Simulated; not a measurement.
Theory: DFT PBE, scalar-relativistic, plane waves, PAW. Settings: cutoff 420 eV, Γ-centred meshes spaced at most about 0.3 Å⁻¹, and about 0.25 Å⁻¹ or finer for metals (2π included), Gaussian smearing. No spin polarisation.

These are static total energies at zero pressure.

Question: Order these relaxed structures of Sc₂AlN₂ by energy, lowest first, with the energy over the lowest of them.
A.

```
Sc Al N
1.0
    -1.60194    1.60194    6.09576
     1.60194   -1.60194    6.09576
     1.60194    1.60194   -6.09576
Sc Al N
2 1 2
Direct
  0.66076 0.66076 0.00000
  0.33924 0.33924 0.00000
  0.00000 0.00000 0.00000
  0.83959 0.83959 0.00000
  0.16041 0.16041 0.00000
```

B.

```
Sc Al N
1.0
     3.12880    0.00000    0.00000
    -1.56440    2.70962    0.00000
     0.00000    0.00000    7.42986
Sc Al N
2 1 2
Direct
  0.00000 0.00000 0.99581
  0.66667 0.33333 0.65640
  0.33333 0.66667 0.32319
  0.66667 0.33333 0.19704
  0.33333 0.66667 0.82756
```

C.

```
Sc Al N
1.0
     3.11562    0.00000    0.00000
    -1.55781    2.69821    0.00000
     0.00000    0.00000    7.57867
Sc Al N
2 1 2
Direct
  0.33333 0.66667 0.61872
  0.00000 0.00000 0.95042
  0.33333 0.66667 0.27358
  0.00000 0.00000 0.40666
  0.66667 0.33333 0.78314
```

Answer: A (0 meV/atom), B (43 meV/atom), C (129 meV/atom). Forms: A I4/mmm; B P3m1; C P3m1. Counting N atoms around Al and Sc (those within 1.25 times the shortest such distance or 1.15 times the sum of covalent radii; a plus sign parts nearer from farther groups; a slash parts the counts of unlike sites): A has Sc 5, Al 2; B has Sc 3/6, Al 3; C has Sc 3/3+3, Al 3. All come from invented guesses.

A magnetic state wasn't ruled out in cells without spin, among them I4/mmm, P3m1 at 12.6 Å³/atom, P3m1 at 12.7 Å³/atom. Cells relaxed within their symmetry can be saddle points. Some types were kept out of the candidates beforehand, so the set may lack a known form.
